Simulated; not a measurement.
As (buckled honeycomb monolayer) at its r2SCAN geometry, run in a PAW code at 4 levels of theory. Spin-unpolarised throughout. Whether this structure exists isn't addressed.

The LDA input:
```yaml
crystal:
  lattice:
    - [3.574901364, 0.0, 0.0]
    - [-1.787450682, 3.0959553972, 0.0]
    - [0.0, 0.0, 26.4156438]
  atoms:
    - { symbol: As, position: [0.3333333333, 0.6666666667, 0.3206195636] }
    - { symbol: As, position: [0.6666666667, 0.3333333333, 0.372447849] }
  periodic: [true, true, false]
kpoints:
  mp_grid: { grid: [12, 12, 1] }
  band_path:
    path:
      - [0.0, 0.0, 0.0]
      - [0.5, 0.0, 0.0]
      - [0.3333333333, 0.3333333333, 0.0]
      - [0.0, 0.3125, 0.0]
    npoints: 1
hamiltonian:
  xc: lda
scf:
  occupations: { method: fixed }
  n_extra_bands: 4
output:
  forces: true
  stress: true
  eigenvalues: true
```

Main results, then, where recorded, the levels near the gap in eV from the Fermi energy (columns number the bands from 0), one row a point of the path (Γ, M, K, Γ–M (0.62)):
```
Crystal: 2 atoms, lattice volume = 292.361 Å³
Symmetry: 12 space group operations
Space group: P-3m1 (ITA 164)
```
```
Basis set: ecut = 420 eV, 5591 PW (Γ)
k-points: 19 of 144
SCF 1 converged in 6 iterations: F = -9547.018365 eV  dr2 = 2.82e-9
Free energy (F): -9547.018365 eV
Fermi energy:    -5.656331 eV
--- Forces (eV/Å), atoms counted from 1 ---
  atom   1  As      0.00000      0.00000      0.05751
  atom   2  As      0.00000      0.00000    -0.05751
--- 2D stress c σ (N/m, compression-positive) ---
       -1.187341       0.000000       0.000000
        0.000000      -1.187341       0.000000
        0.000000       0.000000       0.000000
  P = ½ c Tr σ = -1.1873 N/m
```
```tsv
band_12	band_13	band_14	band_15	band_16	band_17
-0.519	0.000	0.000	1.932	3.569	3.569
-3.429	-1.927	-1.554	1.931	3.202	4.649
-4.496	-1.967	-1.967	2.002	4.677	4.677
-3.654	-1.495	-0.577	1.572	4.018	4.648
```

With LDA the valence top lies at Γ and the conduction bottom at Γ–M (0.62 of the way from Γ), 1.57 eV higher; the smallest vertical gap, at Γ, is 1.93 eV.

Task: In the first input these blocks are replaced (the band path and keys that only write files left aside):
```yaml
kpoints:
  mp_grid: { grid: [6, 6, 1] }
hamiltonian:
  xc: r2scanh
```
What comes out?

Result:
```
Basis set: ecut = 500 eV, 7513 PW (Γ)
k-points: 7 of 36
SCF 1 stopped early in 3 iterations: F = -9729.108332 eV  dr2 = 8.90e-5
Exchange kernel: α = 0.1000, full range, Wigner–Seitz truncation, v(0) = 16399.0556 eV·Å³, q-mesh 6×6×1
SCF 2 converged in 6 iterations: F = -9728.405004 eV  dr2 = 8.50e-8
hybrid outer 1: dexx = +4.463e-4 eV, tail = 1.54e-6 eV
SCF 3 converged in 3 iterations: F = -9728.405016 eV  dr2 = 8.59e-10
hybrid outer 2: dexx = +3.477e-8 eV, tail = 2.94e-9 eV, Δε = 8.48e-4 eV, ΔF = 6.88e-4 eV/Å
Free energy (F): -9728.405016 eV
Fermi energy:    -5.954788 eV
--- Forces (eV/Å), atoms counted from 1 ---
  atom   1  As      0.00000      0.00000      0.15067
  atom   2  As      0.00000      0.00000    -0.15067
--- 2D stress c σ (N/m, compression-positive) ---
       -0.189639       0.000000       0.000000
        0.000000      -0.189639       0.000000
        0.000000       0.000000       0.000000
  P = ½ c Tr σ = -0.1896 N/m
```
```tsv
band_12	band_13	band_14	band_15	band_16	band_17
-0.531	0.000	0.000	3.018	4.377	4.377
-3.654	-2.105	-1.638	2.800	4.085	5.590
-4.811	-2.125	-2.125	2.828	5.717	5.717
-3.930	-1.631	-0.620	2.421	5.027	5.585
```
r2SCANh gives an indirect gap of 2.42 eV, from Γ to Γ–M (0.62 of the way from Γ); the least direct gap is 3.02 eV at Γ. The mean stress, -0.2 N/m, is small, and the program warns that its thresholds are loose for a hybrid's stress.

HSE06. Against the first input these blocks differ (the band path and keys that only write files left aside):
```yaml
kpoints:
  mp_grid: { grid: [6, 6, 1] }
hamiltonian:
  xc: hse06
```

```
Basis set: ecut = 420 eV, 5591 PW (Γ)
k-points: 7 of 36
SCF 1 stopped early in 3 iterations: F = -9712.236011 eV  dr2 = 2.45e-5
Exchange kernel: α = 0.2500, screened, ω = 0.2079 Å⁻¹, Wigner–Seitz truncation, v(0) = 1046.2363 eV·Å³, q-mesh 6×6×1
SCF 2 stopped early in 7 iterations: F = -9714.480108 eV  dr2 = 2.71e-7
hybrid outer 1: dexx = +8.486e-3 eV, tail = 9.87e-5 eV
SCF 3 converged in 7 iterations: F = -9714.480565 eV  dr2 = 8.20e-11
hybrid outer 2: dexx = +8.591e-7 eV, tail = 3.56e-8 eV, Δε = 3.65e-3 eV, ΔF = 5.50e-3 eV/Å
SCF 4 converged in 2 iterations: F = -9714.480565 eV  dr2 = 8.11e-11
hybrid outer 3: dexx = +2.003e-10 eV, tail = 2.90e-10 eV, Δε = 4.77e-5 eV, ΔF = 1.74e-4 eV/Å
Free energy (F): -9714.480565 eV
Fermi energy:    -5.863731 eV
--- Forces (eV/Å), atoms counted from 1 ---
  atom   1  As      0.00000      0.00000      0.08991
  atom   2  As      0.00000      0.00000    -0.08991
--- 2D stress c σ (N/m, compression-positive) ---
       -0.122336       0.000000       0.000000
        0.000000      -0.122336       0.000000
        0.000000       0.000000       0.000000
  P = ½ c Tr σ = -0.1223 N/m
```
```tsv
band_12	band_13	band_14	band_15	band_16	band_17
-0.559	0.000	0.000	2.875	4.403	4.403
-3.742	-2.130	-1.679	2.652	3.955	5.600
-4.922	-2.177	-2.177	2.715	5.625	5.625
-4.022	-1.646	-0.643	2.289	4.875	5.610
```

HSE06 gives an indirect gap of 2.29 eV, from Γ to Γ–M (0.62 of the way from Γ); the least direct gap is 2.88 eV at Γ. The mean stress, -0.1 N/m, is small, and the program warns that its thresholds are loose for a hybrid's stress.

Task: In the first input these blocks are replaced (the band path and keys that only write files left aside):
```yaml
kpoints:
  mp_grid: { grid: [6, 6, 1] }
hamiltonian:
  xc: pbe0
```
What comes out?

Result:
```
Basis set: ecut = 420 eV, 5591 PW (Γ)
k-points: 7 of 36
SCF 1 stopped early in 3 iterations: F = -9712.235932 eV  dr2 = 2.43e-5
Exchange kernel: α = 0.2500, full range, Wigner–Seitz truncation, v(0) = 16399.0556 eV·Å³, q-mesh 6×6×1
SCF 2 stopped early in 7 iterations: F = -9714.407342 eV  dr2 = 2.46e-6
hybrid outer 1: dexx = +1.201e-2 eV, tail = 1.23e-4 eV
SCF 3 converged in 7 iterations: F = -9714.407860 eV  dr2 = 9.18e-11
hybrid outer 2: dexx = +2.719e-6 eV, tail = 7.79e-8 eV, Δε = 4.91e-3 eV, ΔF = 6.19e-3 eV/Å
SCF 4 converged in 2 iterations: F = -9714.407860 eV  dr2 = 1.86e-10
hybrid outer 3: dexx = +3.942e-10 eV, tail = 6.80e-10 eV, Δε = 7.84e-5 eV, ΔF = 1.49e-4 eV/Å
Free energy (F): -9714.407860 eV
Fermi energy:    -6.190962 eV
--- Forces (eV/Å), atoms counted from 1 ---
  atom   1  As      0.00000      0.00000      0.10818
  atom   2  As      0.00000      0.00000    -0.10818
--- 2D stress c σ (N/m, compression-positive) ---
       -0.173279       0.000000       0.000000
        0.000000      -0.173279       0.000000
        0.000000       0.000000       0.000000
  P = ½ c Tr σ = -0.1733 N/m
```
```tsv
band_12	band_13	band_14	band_15	band_16	band_17
-0.616	0.000	0.000	3.521	5.096	5.096
-3.812	-2.161	-1.733	3.321	4.650	6.315
-5.007	-2.227	-2.227	3.387	6.332	6.332
-4.101	-1.673	-0.674	2.939	5.566	6.326
```
PBE0 gives an indirect gap of 2.94 eV, from Γ to Γ–M (0.62 of the way from Γ); the least direct gap is 3.52 eV at Γ. The mean stress, -0.2 N/m, is small, and the program warns that its thresholds are loose for a hybrid's stress.

The hybrids run on coarser meshes, which limits their stresses and small splittings of levels.

Totals of different functionals can't be compared.

The runs are scalar-relativistic, without spin-orbit coupling.

The meshes of the hybrids are coarse, so their gaps aren't converged to the digits shown.

For some runs the program warns that the potential is rough where the density is thin, which bears on empty states near the vacuum.

Wall times with 2 atoms in the input: LDA single point, 2.6 s on 2 threads; PBE band structure, 3.4 s on 2 threads; r2SCAN relaxation, 36 s on one NVIDIA H100 GPU, with 2 threads; PBE relaxation, 39 s on one NVIDIA H100 GPU, with 2 threads; r2SCANh single point, 47 s on one NVIDIA H100 GPU, with 2 threads; PBE0 single point, 48 s on one NVIDIA H100 GPU, with 2 threads; HSE06 single point, 62 s on one NVIDIA H100 GPU, with 2 threads. They ran on 2 threads of AMD EPYC 7R13 (Zen 3), plus one NVIDIA H100 GPU for 5 of the runs. The times give a sense of scale, and aren't a controlled comparison. The hosts were shared, and the program was a development build.
